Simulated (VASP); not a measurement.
Runs of VASP 6.6.1 on GaF. Symmetry: F-43m, No. 216, cubic system. The conventional cell has a = 5.154 Å, b = 5.154 Å, c = 5.154 Å, α = 90.00°, β = 90.00°, γ = 90.00°. Ga (site symmetry -43m) has 4 F at 2.23 Å as nearest neighbours. F (site symmetry -43m) has 4 Ga at 2.23 Å as nearest neighbours. The cell was built by a generator and needn't be a form met in nature.

```tsv
task	level	spin	cell	k mesh	cutoff (eV)	gap on the mesh (eV)	pressure (GPa)	relaxed volume (Å³/atom)
band structure	PW91	off	as given	9 × 9 × 9	520	1.02	-	-
relaxation of cell and atoms	BLYP	off	relaxed	9 × 9 × 9	600	2.69	0.0	23.84
relaxation of cell and atoms	RPBE	off	relaxed	9 × 9 × 9	600	2.72	0.1	24.41
band structure	BLYP	off	as given	9 × 9 × 9	520	1.27	-	-
band structure	RPBE	off	as given	9 × 9 × 9	520	(c)	-	-
band structure	revPBE	off	as given	9 × 9 × 9	520	1.02	16.6	-
band structure	PBEsol	SOC, no magnetisation	as given	7 × 7 × 7	520	-	10.9	-
relaxation of cell and atoms	revPBE	off	relaxed	9 × 9 × 9	600	(b)	0.0	(a)
```

Alike in all rows: potentials or basis VASP PAW PBE potentials, release 64 (Ga_d, F); smearing fermi-dirac 0.05 eV.

**Question.** Estimate the missing entries.

**Answer.** (a) 23.99; (b) 2.64; (c) 1.03.

Caveats: the PAW data sets were made with another functional, which shifts forces and pressure a little (some runs); the mesh misses the band edges, which the band path finds closer together (some runs); the volume moved by over 15 % at a fixed basis, so the end points are rough (some runs); an odd mesh through Γ misses points on the zone boundary, where band edges often lie (some runs); so large a pressure means that the cell lies far from this level's equilibrium, or that cutoff or potentials fall short (some runs); the potentials were made for another functional, which shifts forces and pressure (some runs).

A k mesh can miss the band edges, and rows without SOC leave out spin-orbit coupling on Ga.

Cost: 8 timed runs behind this (inputs of 2 atoms) took 44 s to 3.5 min of wall time each (median 67 s), on one MPI rank of Intel Xeon Platinum 8488C (Sapphire Rapids). For example: RPBE band structure, 44 s; PW91 band structure, 47 s; revPBE band structure, 66 s; BLYP band structure, 68 s; revPBE cell relaxation, 1.9 min; PBEsol band structure with spin-orbit coupling, 3.5 min. Launch command of the longest: `mpirun -np 1 vasp_ncl > vasp.out`. This isn't a like-for-like benchmark. The hosts were shared with other jobs.
